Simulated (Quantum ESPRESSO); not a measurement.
# BAs (F-43m): modes at Γ and the response to a field, part 4 of 5

Aim: the zone-centre modes of BAs (F-43m).

Quantum ESPRESSO 7.5; DFT PBE, scalar-relativistic, plane waves, PseudoDojo norm-conserving pseudopotentials.

So far. Step 6 (Modes with the sum rule): The rule moves no optical mode by more than 0.1 cm⁻¹. Step 8 (Modes along a direction of q (1 0 0)): The field moves one mode, from 678 to 681 cm⁻¹; the others stay.

### 10. Zone-centre response, volume × 0.94

It starts from a fresh copy of the ground state of step 9.

ph.in

```
phonons
 &inputph
    prefix='x',
    outdir='./tmp',
    fildyn='s.dyn',
    tr2_ph=1.0d-18,
    epsil=.true.,
 /
0.000000000000 0.000000000000 0.000000000000
```

Run with:

```
$ OMP_NUM_THREADS=1 mpirun -n 4 ph.x -nk 4 -in ph.in > ph.out
```

Output:

```text
[banners, grids, parts of the stress and lines that vanish by symmetry left out]
[banner, memory and clock lines left out]
Program PHONON v.7.5

     ./tmp/x.save/

     IMPORTANT: XC functional enforced from input :
     Exchange-correlation= PBE
                           (   1   4   3   4   0   0   0)
     Any further DFT definition will be discarded
     Please, verify this is what you really want

     G-vector sticks info

     Reading collected, re-writing distributed wavefunctions in ./tmp/

     Number and degeneracy of irreps per q-point
       N         xq(1)         xq(2)         xq(3)   N irreps
       1   0.000000000   0.000000000   0.000000000       2
        3   3

     Calculation of q =    0.0000000   0.0000000   0.0000000

     phonons

     bravais-lattice index     =            2
     lattice parameter (alat)  =       8.9021  a.u.
     unit-cell volume          =     176.3676 (a.u.)^3
     number of atoms/cell      =            2
     number of atomic types    =            2
     kinetic-energy cut-off    =      92.0000  Ry
     charge density cut-off    =     368.0000  Ry
     convergence threshold     =      1.0E-18
     beta                      =       0.7000
     number of iterations used =            4
     Exchange-correlation= PBE
                           (   1   4   3   4   0   0   0)

     celldm(1)=    8.90211  celldm(2)=    0.00000  celldm(3)=    0.00000
     celldm(4)=    0.00000  celldm(5)=    0.00000  celldm(6)=    0.00000

     crystal axes: (cart. coord. in units of alat)
               a(1) = ( -0.5000  0.0000  0.5000 )
               a(2) = (  0.0000  0.5000  0.5000 )
               a(3) = ( -0.5000  0.5000  0.0000 )

     reciprocal axes: (cart. coord. in units 2 pi/alat)
               b(1) = ( -1.0000 -1.0000  1.0000 )
               b(2) = (  1.0000  1.0000  1.0000 )
               b(3) = ( -1.0000  1.0000 -1.0000 )

     Atoms inside the unit cell:

     Cartesian axes

     site n.  atom      mass           positions (alat units)
        1  B      10.8100   tau(    1) = (    0.00000    0.00000    0.00000  )
        2  As     74.9216   tau(    2) = (   -0.25000    0.25000    0.25000  )

     Computing dynamical matrix for
                    q = (   0.0000000   0.0000000   0.0000000 )

     25 Sym.Ops. (with q -> -q+G )

     G cutoff =  738.7099  (  20875 G-vectors)     FFT grid: ( 40, 40, 40)
     number of k points=    72
                       cart. coord. in units 2pi/alat
        k(    1) = (   0.0000000   0.0000000   0.0000000), wk =   0.0011574
        k(    2) = (  -0.0833333   0.0833333  -0.0833333), wk =   0.0092593
        k(    3) = (  -0.1666667   0.1666667  -0.1666667), wk =   0.0092593
        [... further k-points left out ...]

     PseudoPot. # 1 for B  read from file:
     ./pseudo/B.upf
     Pseudo is Norm-conserving + core correction, Zval =  3.0
     Using radial grid of 1534 points,  4 beta functions with:
                l(1) =   0
                l(2) =   0
                l(3) =   1
                l(4) =   1

     PseudoPot. # 2 for As read from file:
     ./pseudo/As.upf
     Pseudo is Norm-conserving + core correction, Zval = 15.0
     Using radial grid of 1358 points,  6 beta functions with:
                l(1) =   0
                l(2) =   0
                l(3) =   1
                l(4) =   1
                l(5) =   2
                l(6) =   2

     Mode symmetry, T_d (-43m)  point group:

     Electric field:
     Dielectric constant
     Born effective charges as d Force / d E

     Atomic displacements:
     There are    2 irreducible representations

     Representation     1      3 modes -  To be done

     Representation     2      3 modes -  To be done

     Alpha used in Ewald sum =   2.8000

     Electric Fields Calculation

      iter #   1   av.it.:   7.6
      thresh= 1.000E-02 alpha_mix =  0.700 |ddv_scf|^2 =  3.963E-08

      iter #   2   av.it.:  14.8
      thresh= 1.991E-05 alpha_mix =  0.700 |ddv_scf|^2 =  2.349E-09

      iter #   3   av.it.:  15.0
      thresh= 4.847E-06 alpha_mix =  0.700 |ddv_scf|^2 =  2.042E-10

      iter #   4   av.it.:  14.8
      thresh= 1.429E-06 alpha_mix =  0.700 |ddv_scf|^2 =  1.099E-11

      iter #   5   av.it.:  14.3
      thresh= 3.315E-07 alpha_mix =  0.700 |ddv_scf|^2 =  1.933E-13

      iter #   6   av.it.:  14.6
      thresh= 4.396E-08 alpha_mix =  0.700 |ddv_scf|^2 =  1.476E-15

      iter #   7   av.it.:  14.5
      thresh= 3.842E-09 alpha_mix =  0.700 |ddv_scf|^2 =  8.977E-17

      iter #   8   av.it.:  14.7
      thresh= 9.474E-10 alpha_mix =  0.700 |ddv_scf|^2 =  4.869E-19

     End of electric fields calculation

          Dielectric constant in cartesian axis

          (       9.579914361      -0.000000000       0.000000000 )
          (      -0.000000000       9.579914361      -0.000000000 )
          (       0.000000000      -0.000000000       9.579914361 )

          Effective charges (d Force / dE) in cartesian axis without acoustic sum rule applied (asr)

           atom    1  B     Mean Z*:       -0.63141
      Ex  (       -0.63141        0.00000       -0.00000 )
      Ey  (        0.00000       -0.63141       -0.00000 )
      Ez  (       -0.00000       -0.00000       -0.63141 )
           atom    2  As    Mean Z*:        0.62670
      Ex  (        0.62670        0.00000       -0.00000 )
      Ey  (        0.00000        0.62670       -0.00000 )
      Ez  (       -0.00000       -0.00000        0.62670 )

          Effective charges Sum: Mean:       -0.00471
             -0.00471        0.00000       -0.00000
              0.00000       -0.00471       -0.00000
             -0.00000       -0.00000       -0.00471

          Effective charges (d Force / dE) in cartesian axis with asr applied:
           atom    1  B     Mean Z*:       -0.62905
      E*x (       -0.62905       -0.00000        0.00000 )
      E*y (       -0.00000       -0.62905        0.00000 )
      E*z (        0.00000        0.00000       -0.62905 )
           atom    2  As    Mean Z*:        0.62905
      E*x (        0.62905        0.00000       -0.00000 )
      E*y (        0.00000        0.62905       -0.00000 )
      E*z (       -0.00000       -0.00000        0.62905 )

     Representation #   1 modes #   1   2   3

     Self-consistent Calculation

      iter #   1   av.it.:  10.9
      thresh= 1.000E-02 alpha_mix =  0.700 |ddv_scf|^2 =  6.655E-06

      iter #   2   av.it.:  15.3
      thresh= 2.580E-04 alpha_mix =  0.700 |ddv_scf|^2 =  9.008E-07

      iter #   3   av.it.:  14.9
      thresh= 9.491E-05 alpha_mix =  0.700 |ddv_scf|^2 =  1.655E-09

      iter #   4   av.it.:  14.8
      thresh= 4.068E-06 alpha_mix =  0.700 |ddv_scf|^2 =  4.784E-11

      iter #   5   av.it.:  14.0
      thresh= 6.916E-07 alpha_mix =  0.700 |ddv_scf|^2 =  1.180E-12

      iter #   6   av.it.:  14.7
      thresh= 1.086E-07 alpha_mix =  0.700 |ddv_scf|^2 =  2.508E-14

[...]
End of self-consistent calculation

     Convergence has been achieved

     Representation #   2 modes #   4   5   6

     Self-consistent Calculation

[...]
iter #   2   av.it.:  14.6
      thresh= 1.652E-05 alpha_mix =  0.700 |ddv_scf|^2 =  1.996E-10

      iter #   3   av.it.:  15.1
      thresh= 1.413E-06 alpha_mix =  0.700 |ddv_scf|^2 =  1.781E-11

      iter #   4   av.it.:  15.0
      thresh= 4.220E-07 alpha_mix =  0.700 |ddv_scf|^2 =  1.713E-12

      iter #   5   av.it.:  15.0
      thresh= 1.309E-07 alpha_mix =  0.700 |ddv_scf|^2 =  4.170E-15

      iter #   6   av.it.:  14.9
      thresh= 6.457E-09 alpha_mix =  0.700 |ddv_scf|^2 =  5.420E-17

      iter #   7   av.it.:  14.5
      thresh= 7.362E-10 alpha_mix =  0.700 |ddv_scf|^2 =  1.741E-18

      iter #   8   av.it.:  14.8
      thresh= 1.319E-10 alpha_mix =  0.700 |ddv_scf|^2 =  2.455E-20

     End of self-consistent calculation

     Convergence has been achieved

     Number of q in the star =    1
     List of q in the star:
          1   0.000000000   0.000000000   0.000000000

          Dielectric constant in cartesian axis

          (       9.579914361      -0.000000000       0.000000000 )
          (      -0.000000000       9.579914361      -0.000000000 )
          (       0.000000000      -0.000000000       9.579914361 )

          Effective charges (d Force / dE) in cartesian axis without acoustic sum rule applied (asr)

           atom    1  B     Mean Z*:       -0.63141
      Ex  (       -0.63141        0.00000       -0.00000 )
      Ey  (        0.00000       -0.63141       -0.00000 )
      Ez  (       -0.00000       -0.00000       -0.63141 )
           atom    2  As    Mean Z*:        0.62670
      Ex  (        0.62670        0.00000       -0.00000 )
      Ey  (        0.00000        0.62670       -0.00000 )
      Ez  (       -0.00000       -0.00000        0.62670 )

          Effective charges Sum: Mean:       -0.00471
             -0.00471        0.00000       -0.00000
              0.00000       -0.00471       -0.00000
             -0.00000       -0.00000       -0.00471

          Effective charges (d Force / dE) in cartesian axis with asr applied:
           atom    1  B     Mean Z*:       -0.62905
      E*x (       -0.62905       -0.00000        0.00000 )
      E*y (       -0.00000       -0.62905        0.00000 )
      E*z (        0.00000        0.00000       -0.62905 )
           atom    2  As    Mean Z*:        0.62905
      E*x (        0.62905        0.00000       -0.00000 )
      E*y (        0.00000        0.62905       -0.00000 )
      E*z (       -0.00000       -0.00000        0.62905 )

     Diagonalizing the dynamical matrix

     q = (    0.000000000   0.000000000   0.000000000 )

 **************************************************************************
     freq (    1) =       0.137644 [THz] =       4.591318 [cm-1]
     freq (    2) =       0.137644 [THz] =       4.591318 [cm-1]
     freq (    3) =       0.137644 [THz] =       4.591318 [cm-1]
     freq (    4) =      21.617929 [THz] =     721.096483 [cm-1]
     freq (    5) =      21.617929 [THz] =     721.096483 [cm-1]
     freq (    6) =      21.617929 [THz] =     721.096483 [cm-1]
 **************************************************************************

     Mode symmetry, T_d (-43m)  point group:

     freq (   1-   3) =          4.6  [cm-1]   --> T_2  G_15 P_4   I+R
     freq (   4-   6) =        721.1  [cm-1]   --> T_2  G_15 P_4   I+R
```

It took 3.2 min on 4 MPI ranks of Arm Neoverse V2, shared host.

Numbers from this step:

| Property | Result |
| --- | --- |
| miss of the charge sum rule | 0.004710 e |
| largest acoustic frequency at the zone centre before the sum rule | 4.59 cm⁻¹ |
| highest optical zone-centre mode (no LO-TO term) | 721.1 cm⁻¹ |
| lowest optical zone-centre mode | 721.1 cm⁻¹ |
| mean high-frequency dielectric constant | 9.580 |
| largest Born charge in size (third of the trace) | 0.6314 e |

Born charge (rows field, columns displacement), before the sum rule (e), principal values of the symmetric part by kind of site:

```
atom  atoms with these values      low   middle     high     mean
  B1                        1  -0.6314  -0.6314  -0.6314  -0.6314
 As2                        1   0.6267   0.6267   0.6267   0.6267
```

In full for As2:

```
0.6267 0.0000 0.0000
0.0000 0.6267 0.0000
0.0000 0.0000 0.6267
```

High-frequency dielectric tensor:

```
9.58 0.00 0.00
0.00 9.58 0.00
0.00 0.00 9.58
```

The highest optical mode without the LO-TO term lies at 721.1 cm⁻¹.

### 11. Ground state, volume × 0.97

scf.in

```
 &control
    calculation='scf',
    prefix='x',
    outdir='./tmp',
    pseudo_dir='./pseudo',
    tprnfor=.true.,
    tstress=.true.,
 /
 &system
    ibrav=2,
    celldm(1)=8.9958223,
    nat=2,
    ntyp=2,
    ecutwfc=92.0,
    occupations='fixed',
    nbnd=11,
 /
 &electrons
    conv_thr=1.0d-12,
    mixing_beta=0.7,
    electron_maxstep=100,
 /
ATOMIC_SPECIES
 B      10.8100  B.upf
 As     74.9216  As.upf
ATOMIC_POSITIONS crystal
 B      0.000000000   0.000000000   0.000000000
 As     0.250000000   0.250000000   0.250000000
K_POINTS automatic
 12 12 12 0 0 0
```

Run with:

```
$ OMP_NUM_THREADS=1 mpirun -n 4 pw.x -nk 4 -in scf.in > scf.out
```

Output:

```text
[banners, grids, parts of the stress and lines that vanish by symmetry left out]
[banner, memory and clock lines left out]
Program PWSCF v.7.5

[...]
kinetic-energy cutoff     =      92.0000  Ry
     charge density cutoff     =     368.0000  Ry
     scf convergence threshold =      1.0E-12
[...]
Exchange-correlation= PBE
                           (   1   4   3   4   0   0   0)
[...]
24 Sym. Ops. (no inversion) found
[...]
number of k points=    72
[...]
End of self-consistent calculation
[...]
highest occupied, lowest unoccupied level (ev):    11.5117   12.7046
!    total energy              =    -218.01855030 Ry
[...]
convergence has been achieved in  12 iterations
[...]
atom    1 type  1   force =     0.00000000    0.00000000    0.00000000
     atom    2 type  2   force =     0.00000000    0.00000000    0.00000000
     Total force =     0.000000     Total SCF correction =     0.000000
[...]
total   stress  (Ry/bohr**3)                   (kbar)     P=       42.56
[...]
XML data file, charge density, pseudopotentials, collected wavefunctions
```

Wall time 10 s (4 MPI ranks).

This step gave:

- volume per atom: 13.48 Å³
- pressure: 4.256 GPa
- gap on the k-mesh: 1.193 eV

### 12. Linear response at Γ, volume × 0.97

It starts from a fresh copy of the ground state of step 11.

ph.in is that of step 10.

Run with:

```
$ OMP_NUM_THREADS=1 mpirun -n 4 ph.x -nk 4 -in ph.in > ph.out
```

Output:

```text
[banners, grids, parts of the stress and lines that vanish by symmetry left out]
[banner, memory and clock lines left out]
Program PHONON v.7.5

[...]
Exchange-correlation= PBE
                           (   1   4   3   4   0   0   0)
[...]
kinetic-energy cut-off    =      92.0000  Ry
     charge density cut-off    =     368.0000  Ry
     convergence threshold     =      1.0E-18
[...]
Exchange-correlation= PBE
                           (   1   4   3   4   0   0   0)
[...]
q = (   0.0000000   0.0000000   0.0000000 )
     25 Sym.Ops. (with q -> -q+G )
     G cutoff =  754.3447  (  21595 G-vectors)     FFT grid: ( 40, 40, 40)
     number of k points=    72
[...]
Mode symmetry, T_d (-43m)  point group:
[...]
Dielectric constant
[...]
End of electric fields calculation
          Dielectric constant in cartesian axis
          (       9.696836923       0.000000000       0.000000000 )
[...]
Ey  (        0.00000       -0.54036       -0.00000 )
      Ez  (        0.00000       -0.00000       -0.54036 )
           atom    2  As    Mean Z*:        0.53535
      Ex  (        0.53535        0.00000        0.00000 )
      Ey  (        0.00000        0.53535        0.00000 )
      Ez  (        0.00000        0.00000        0.53535 )
          Effective charges Sum: Mean:       -0.00501
[...]
Effective charges (d Force / dE) in cartesian axis with asr applied:
           atom    1  B     Mean Z*:       -0.53786
[...]
atom    2  As    Mean Z*:        0.53786
[...]
q = (    0.000000000   0.000000000   0.000000000 )
[...]
freq (    1) =      -0.031751 [THz] =      -1.059089 [cm-1]
     freq (    2) =      -0.031751 [THz] =      -1.059089 [cm-1]
     freq (    3) =      -0.031751 [THz] =      -1.059089 [cm-1]
     freq (    4) =      20.953607 [THz] =     698.937098 [cm-1]
     freq (    5) =      20.953607 [THz] =     698.937098 [cm-1]
     freq (    6) =      20.953607 [THz] =     698.937098 [cm-1]
[...]
Mode symmetry, T_d (-43m)  point group:
     freq (   1-   3) =         -1.1  [cm-1]   --> T_2  G_15 P_4   I+R
     freq (   4-   6) =        698.9  [cm-1]   --> T_2  G_15 P_4   I+R
```

Run time: 3.2 min. Hardware: 4 MPI ranks; 13 min of CPU time.

Numbers from this step:

* miss of the charge sum rule: 0.005010 e
* largest acoustic frequency at the zone centre before the sum rule: -1.06 cm⁻¹
* highest optical zone-centre mode (no LO-TO term): 698.9 cm⁻¹
* lowest optical zone-centre mode: 698.9 cm⁻¹
* mean high-frequency dielectric constant: 9.697
* largest Born charge in size (third of the trace): 0.5404 e

Born charge (rows field, columns displacement), before the sum rule (e), principal values of the symmetric part by kind of site:

```
atom  atoms with these values      low   middle     high     mean
  B1                        1  -0.5404  -0.5404  -0.5404  -0.5404
 As2                        1   0.5354   0.5354   0.5354   0.5354
```

In full for As2:

```
0.5354 0.0000 0.0000
0.0000 0.5354 0.0000
0.0000 0.0000 0.5354
```

The highest optical mode without the LO-TO term lies at 698.9 cm⁻¹, -22.2 from the run before.

### 13. Self-consistent run for the response, volume × 1.03

scf.in, as its differences from that of step 11:

```diff
@@ -10,3 +10,3 @@
     ibrav=2,
-    celldm(1)=8.9958223,
+    celldm(1)=9.17760506,
     nat=2,
```

Run with:

```
$ OMP_NUM_THREADS=1 mpirun -n 4 pw.x -nk 4 -in scf.in > scf.out
```

Output:

```text
[banners, grids, parts of the stress and lines that vanish by symmetry left out]
[banner, memory and clock lines left out]
Program PWSCF v.7.5

[...]
kinetic-energy cutoff     =      92.0000  Ry
     charge density cutoff     =     368.0000  Ry
     scf convergence threshold =      1.0E-12
[...]
Exchange-correlation= PBE
                           (   1   4   3   4   0   0   0)
[...]
24 Sym. Ops. (no inversion) found
[...]
number of k points=    72
[...]
End of self-consistent calculation
[...]
highest occupied, lowest unoccupied level (ev):    10.5577   11.8104
!    total energy              =    -218.01864090 Ry
[...]
convergence has been achieved in  11 iterations
[...]
atom    1 type  1   force =     0.00000000    0.00000000    0.00000000
     atom    2 type  2   force =     0.00000000    0.00000000    0.00000000
     Total force =     0.000000     Total SCF correction =     0.000000
[...]
total   stress  (Ry/bohr**3)                   (kbar)     P=      -36.53
[...]
XML data file, charge density, pseudopotentials, collected wavefunctions
```

Run time: 9.8 s. Hardware: 4 MPI ranks; 39 s of CPU time.

Read from the output:

```yaml
volume_per_atom: 14.32 Å³
pressure: -3.653 GPa
gap_on_the_k_mesh: 1.253 eV
```

### 14. Linear response at Γ, volume × 1.03

It starts from a fresh copy of the ground state of step 13.

ph.in is that of step 12.

Run with:

```
$ OMP_NUM_THREADS=1 mpirun -n 4 ph.x -nk 4 -in ph.in > ph.out
```

Output:

```text
[banners, grids, parts of the stress and lines that vanish by symmetry left out]
[banner, memory and clock lines left out]
Program PHONON v.7.5

[...]
Exchange-correlation= PBE
                           (   1   4   3   4   0   0   0)
[...]
kinetic-energy cut-off    =      92.0000  Ry
     charge density cut-off    =     368.0000  Ry
     convergence threshold     =      1.0E-18
[...]
Exchange-correlation= PBE
                           (   1   4   3   4   0   0   0)
[...]
q = (   0.0000000   0.0000000   0.0000000 )
     25 Sym.Ops. (with q -> -q+G )
     G cutoff =  785.1395  (  23049 G-vectors)     FFT grid: ( 40, 40, 40)
     number of k points=    72
[...]
Mode symmetry, T_d (-43m)  point group:
[...]
Dielectric constant
[...]
End of electric fields calculation
          Dielectric constant in cartesian axis
          (       9.973992919       0.000000000      -0.000000000 )
[...]
Ey  (       -0.00000       -0.36490        0.00000 )
      Ez  (       -0.00000        0.00000       -0.36490 )
           atom    2  As    Mean Z*:        0.35906
      Ex  (        0.35906       -0.00000        0.00000 )
      Ey  (       -0.00000        0.35906       -0.00000 )
      Ez  (        0.00000       -0.00000        0.35906 )
          Effective charges Sum: Mean:       -0.00584
[...]
Effective charges (d Force / dE) in cartesian axis with asr applied:
           atom    1  B     Mean Z*:       -0.36198
[...]
atom    2  As    Mean Z*:        0.36198
[...]
q = (    0.000000000   0.000000000   0.000000000 )
[...]
freq (    1) =      -0.074734 [THz] =      -2.492862 [cm-1]
     freq (    2) =      -0.074734 [THz] =      -2.492862 [cm-1]
     freq (    3) =      -0.074734 [THz] =      -2.492862 [cm-1]
     freq (    4) =      19.731439 [THz] =     658.169951 [cm-1]
     freq (    5) =      19.731439 [THz] =     658.169951 [cm-1]
     freq (    6) =      19.731439 [THz] =     658.169951 [cm-1]
[...]
Mode symmetry, T_d (-43m)  point group:
     freq (   1-   3) =         -2.5  [cm-1]   --> T_2  G_15 P_4   I+R
     freq (   4-   6) =        658.2  [cm-1]   --> T_2  G_15 P_4   I+R
```

Run time: 3.3 min. Hardware: 4 MPI ranks; 13 min of CPU time.

This step gave:

```yaml
miss_of_the_charge_sum_rule: 0.005840 e
largest_acoustic_frequency_at_the_zone_centre_before_the_sum_rule: -2.49 cm⁻¹
highest_optical_zone_centre_mode_no_lo_to_term: 658.2 cm⁻¹
lowest_optical_zone_centre_mode: 658.2 cm⁻¹
mean_high_frequency_dielectric_constant: 9.974
largest_born_charge_in_size_third_of_the_trace: 0.3649 e
```

Born charge (rows field, columns displacement), before the sum rule (e), principal values of the symmetric part by kind of site:

```
atom  atoms with these values      low   middle     high     mean
  B1                        1  -0.3649  -0.3649  -0.3649  -0.3649
 As2                        1   0.3591   0.3591   0.3591   0.3591
```

In full for As2:

```
0.3591 0.0000 0.0000
0.0000 0.3591 0.0000
0.0000 0.0000 0.3591
```

The highest optical mode without the LO-TO term lies at 658.2 cm⁻¹, -40.8 from the run before.

(Part 4 of 5 ends here.)

[Host names and launcher messages were left out of these logs when they were recorded.]

[Logs are printed without paths, hosts, clocks, repeated set-up lines and the standing remarks that a program may print on its own settings, such as how far it seeks lower states.]

[Hosts, paths, dates, database ids (printed as entryN), source tags and the programs' standing remarks are cut or masked in the printed files.]
